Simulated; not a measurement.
The calculation used DFT PBE, scalar-relativistic, plane waves, PAW. All cells share a 420 eV cutoff and Γ-centred k meshes spaced at most about 0.3 Å⁻¹ (about 0.25 or finer for metals, 2π included). No spin polarisation.

These are static total energies at zero pressure.

Two relaxed structures of Ge5P:

A.

```cif
data_structure
_symmetry_space_group_name_H-M 'P-62m'
_symmetry_Int_Tables_number 189
_cell_length_a 5.1341
_cell_length_b 5.1341
_cell_length_c 4.8883
_cell_angle_alpha 90.000
_cell_angle_beta 90.000
_cell_angle_gamma 120.000
_cell_volume 111.59
loop_
_atom_site_label
_atom_site_type_symbol
_atom_site_symmetry_multiplicity
_atom_site_Wyckoff_symbol
_atom_site_fract_x
_atom_site_fract_y
_atom_site_fract_z
_atom_site_occupancy
Ge1 Ge 3 f 0.67639 0.00000 0.00000 1
Ge2 Ge 2 d 0.33333 0.66667 0.50000 1
P1 P 1 b 0.00000 0.00000 0.50000 1
```

B.

```cif
data_structure
_symmetry_space_group_name_H-M 'P6/mmm'
_symmetry_Int_Tables_number 191
_cell_length_a 5.2261
_cell_length_b 5.2261
_cell_length_c 5.2116
_cell_angle_alpha 90.000
_cell_angle_beta 90.000
_cell_angle_gamma 120.000
_cell_volume 123.27
loop_
_atom_site_label
_atom_site_type_symbol
_atom_site_symmetry_multiplicity
_atom_site_Wyckoff_symbol
_atom_site_fract_x
_atom_site_fract_y
_atom_site_fract_z
_atom_site_occupancy
Ge1 Ge 2 c 0.33333 0.66667 0.00000 1
Ge2 Ge 3 g 0.50000 0.00000 0.50000 1
P1 P 1 a 0.00000 0.00000 0.00000 1
```

Question: Which is lower in energy, and by how much?

Answer: A is lower, by 198 meV/atom. A has Ge and P ordered on hcp sites, space group P-62m (No. 189), 18.6 Å³/atom and no gap on its mesh; B has space group P6/mmm (No. 191), 20.5 Å³/atom and no gap. Counting Ge atoms around P (those within 1.25 times the shortest such distance or 1.15 times the sum of covalent radii, 1.27 where that leaves under three; a plus sign parts nearer from farther groups; the shortest distance is added where it exceeds 1.18 times the sum of covalent radii), A has P 12 from 3.0 Å and B has P 6+12 from 3.0 Å. B holds Ge–Ge nets (shortest 2.61 Å); in A the shortest Ge–Ge distance is 2.88 Å, near bonding range too. The denser one is the lower, and pressure would at first widen the difference. Even the lower one lies +0.38 eV/atom against the reference forms of the elements (uncorrected), so neither is stable at this level. In A, Ge on a site of symmetry m2m is surrounded by 10 Ge at 2.88–3.01 Å and 2 P at 2.96 Å; Ge on a site of symmetry -6 is surrounded by 3 P at 2.96 Å and 9 Ge at 2.96–3.00 Å; around P lie 12 Ge at 2.96 Å. In B, Ge on a site of symmetry -6m2 has 9 Ge at 3.01–3.02 Å and 3 P at 3.02 Å; around Ge on a site of symmetry mmm lie 4 Ge at 2.61 Å and 4 Ge at 3.01 Å; P has 6 Ge at 3.02 Å and 12 Ge at 3.69 Å. Both come from invented guesses. The lowest form computed isn't among them: it has space group P-6m2 (No. 187), 20.2 Å³/atom and lies 113 meV/atom below the best shown.

Cells relaxed within their symmetry can be saddle points. Some structure types and database cells were kept out of the candidates from the start, so a known form may be missing.
